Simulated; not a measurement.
## Notes on Na2GeAu2

```yaml
crystal:
  lattice:
    - [-2.25736, 3.57388, 3.70687]
    - [4.45696, 0.00971, -0.04324]
    - [2.27325, 3.59652, -3.71929]
  atoms:
    - { symbol: Na, position: [0.58979, 0.57490, 0.41582] }
    - { symbol: Na, position: [0.22337, 0.72558, 0.75846] }
    - { symbol: Ge, position: [0.66362, 0.35113, 0.94337] }
    - { symbol: Au, position: [0.17357, 0.03207, 0.17274] }
    - { symbol: Au, position: [0.75605, 0.96584, 0.81612] }
```

The numbers come from plane-wave PAW DFT: BLYP, no spin polarisation, 420 eV, 4×5×4 (shifted by 0.5, 0, 0 steps) k points, fermi-dirac occupations (width 0.1 eV). Nothing was relaxed.

(1) Describe some of the short contacts.

(2) What is the formation energy?

(3) What does the stress say?

(4) Is there a gap?

(5) Where is the largest force?

Origin: a cell with a point defect, so it need not be a known compound. Caveats: the k mesh is coarse if the cell is a metal; atoms or cell far from equilibrium; forces of this functional can be a tenth off on these datasets.

## Answers

(1) Ge–Au at 2.37 Å: least valence density 0.60 e/Å³ and ELF 0.43 there. Na–Ge at 2.74 Å: least valence density 0.12 e/Å³ and ELF 0.04 there. Na–Au at 2.74 Å: least valence density 0.14 e/Å³ and ELF 0.05 there. These are pseudo-fields; inside the PAW spheres they differ from the all-electron ones.

(2) -0.20 eV an atom against the elements' usual phases (free molecules for gases, crystals otherwise, with no correction for O₂ or N₂), so it is bound against them; other compounds may still compete. Relaxing would lower it.

(3) The pressure is 6.0 GPa (compression positive), so with the atoms held at these fractions the cell would first expand; the forces are large, so a full relaxation may end otherwise. The principal stresses 2.9, 6.2, 9.1 GPa differ, so its shape would change too.

(4) It is a metal, with about 1.6 states/eV a cell as the mean within 0.25 eV of the Fermi level, mostly Ge p (53 %) and Au s (15 %).

(5) The largest is on Ge3: 1.98 eV/Å, components (0.07, 0.58, -1.89). It makes 113° with the line to a nearest neighbour, Au5 at 2.37 Å.

Timing: the run behind this (5 atoms in its input) took 24 s on 2 threads (processor not recorded). The program was a development build.
